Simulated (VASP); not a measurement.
Wanted: the native input for a VASP 6.6.1 run.

* Task: relaxation of cell and atoms
* Functional: PBE
* Potentials or basis: VASP PAW PBE potentials, release 64 (Ca_sv, Cl)
* Cutoff: 600 eV
* k mesh: 6 × 6 × 4
* Occupations: gaussian, width 0.02 eV
* Spin: no spin polarisation
* Dipole correction: no
* Further INCAR settings: ALGO = Normal; EDIFF = 1e-06; IBRION = 2; EDIFFG = -0.01; NSW = 100; ISIF = 3

The structure of CaCl2 lies in POSCAR:

```
CaCl2
1.0
    3.5037548936      0.0000000000      0.0000000000
    0.0000000000      3.5037548936      0.0000000000
    0.0000000000      0.0000000000      7.3817145227
Ca Cl
1 2
Direct
    0.0000000000      0.0000000000      0.0000000000
    0.5000000000      0.5000000000      0.2104215680
    0.5000000000      0.5000000000      0.7895784320
```

The cell was built by a generator and needn't be a form met in nature.

The cell isn't the ideal one: ordered vacancies on the cation sites of caesium chloride (P4/mmm, No. 123).

The input as run:

INCAR

```
ALGO = Normal ; EDIFF = 1E-6
EDIFFG = -0.01 ; ENCUT = 600
GGA = PE ; IBRION = 2
ISIF = 3 ; ISMEAR = 0
LASPH = T ; LCHARG = F
LREAL = F ; LWAVE = F
NELM = 80 ; NSW = 100
PREC = Accurate ; SIGMA = 0.02
```

KPOINTS

```
k-points
0
Gamma
  6 6 4
```

Potentials or basis: VASP PAW PBE potentials, release 64 (Ca_sv, Cl).

The run is started by

```console
$ cat potpaw_PBE.64/Ca_sv/POTCAR potpaw_PBE.64/Cl/POTCAR > POTCAR
$ mpirun -np 1 vasp_std > vasp.out
```

It gave:

| Quantity | Value |
| --- | --- |
| Relaxed volume | 30.33 Å³/atom |
| Relaxed cell | a = 3.508 Å, b = 3.508 Å, c = 7.395 Å, α = 90.00°, β = 90.00°, γ = 90.00° |
| Space group after relaxing (to 0.05 Å) | P4/mmm (No. 123) |
| Energy gained by relaxing | 0.1 meV/atom |
| Ionic steps | 2 |
| Pressure after relaxing | 0.0 GPa |
| Largest force after relaxing | 0.009 eV/Å |
| Band gap on the k mesh | 3.33 eV, indirect (least direct gap 3.76 eV) |

Run time: 77 s on 1 thread of AMD EPYC 7R43 64-Core Processor (Zen 3), on a shared host, peak memory 0.2 GiB.
